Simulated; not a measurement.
Relaxing rhenium (fcc)

Level of theory: DFT, RPBE, plane waves (420 eV) with PAW, scalar-relativistic. The PAW files were generated under PBE, with cores re-solved for the functional.

k-point mesh 14×14×14, Fermi-Dirac smearing 0.1 eV, no spin polarisation. Cell and atoms relax.

Starting structure:

```xyz
1
Lattice="0.0000 1.9449 1.9449 1.9449 0.0000 1.9449 1.9449 1.9449 0.0000" Properties=species:S:1:pos:R:3 pbc="T T T"
Re    0.0000    0.0000    0.0000
```

Question: The pressure at the start is 11.3 GPa. By how much does the volume change?

Answer: From 14.71 to 15.17 Å³ per atom, 3.1 %. The final cell has a = 3.929 Å.

Question: How much energy does the relaxation gain?

Answer: 15.5 meV per atom.

Path of the relaxation (the plane waves are chosen anew near the end, which can shift the energy a little):

| step | E − E(final) (meV/atom) | V (Å³/atom) | P (GPa) | max force (eV/Å) |
| --- | --- | --- | --- | --- |
| 0 | 15.53 | 14.714 | 11.32 | 0.000 |
| 1 | 0.80 | 15.223 | -1.28 | 0.000 |
| 2 | 0.51 | 15.167 | -0.02 | 0.000 |
| 3 | 0.00 | 15.167 | -0.02 | 0.000 |

The RPBE relaxation behind this took 1.3 s of wall time on 2 threads of AMD EPYC 9R45 (Zen 5). The host was shared, and the program was a development build.
